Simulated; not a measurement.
# Structure relaxation of Mg₂NCl

These are results of DFT PBEsol, scalar-relativistic, plane waves, PAW, not measurements. Cutoff 420 eV, Γ-centred k mesh, Gaussian smearing, no spin polarisation in the final step.

Mg₂NCl was placed on the sites of a reported NbSnS2 cell (P6_3/mmc, No. 194), with N in place of Nb, Cl in place of Sn, Mg in place of S, at a guessed volume.

```
CELL_PARAMETERS angstrom
2.92349 0.00000 0.00000
-1.46174 2.53181 0.00000
0.00000 0.00000 15.27706
ATOMIC_POSITIONS crystal
Mg 0.00000 0.00000 0.16000
Mg 0.00000 0.00000 0.66000
Mg 0.00000 0.00000 0.34000
Mg 0.00000 0.00000 0.84000
N 0.33333 0.66667 0.25000
N 0.66667 0.33333 0.75000
Cl 0.00000 0.00000 0.00000
Cl 0.00000 0.00000 0.50000
```

Cell and atoms relax at zero pressure; the relaxation can't lower the symmetry of the start. After a coarse first stage the cell is made exact in the group found at 0.06 Å.

The zero of energy is the elements' standard structures at the same level (Cl₂, N₂ as molecules); no fitted shifts are applied.

**Question.** Which crystal results?

**Answer.** It keeps P6_3/mmc (No. 194). Conventional cell: a = 3.263 Å, c = 13.953 Å. Mg has 3 N at 2.21 Å, 1 Mg at 2.32 Å and 1 Cl at 2.33 Å; N has 6 Mg at 2.21 Å; Cl has 2 Mg at 2.33 Å.

Space group P6_3/mmc (No. 194). a = 3.263 Å, b = 3.263 Å, c = 13.953 Å, α = 90.00°, β = 90.00°, γ = 120.00°
| atom | site | symmetry | x | y | z |
| --- | --- | --- | --- | --- | --- |
| Mg | 4e | 3m. | 0.0000 | 0.0000 | 0.1670 |
| N | 2c | -6m2 | 0.3333 | 0.6667 | 0.2500 |
| Cl | 2a | -3m. | 0.0000 | 0.0000 | 0.0000 |

**Question.** What are its volume, energy, density and gap?

**Answer.** The volume per atom is 16.08 Å³ and the density is 2.53 g/cm³. The energy over the elements is -0.847 eV/atom and the gap on the 12×12×4 mesh is 0.58 eV.

The final run used a 12×12×4 mesh on its 8-atom cell and 0.02 eV smearing. Symmetry constrained the relaxation, so the result can be a saddle point. The steps took of the order of 110 core-seconds in all.

Cost: 4 runs of about 1.8 core-minutes in all, on Arm Neoverse V1 (shared hosts).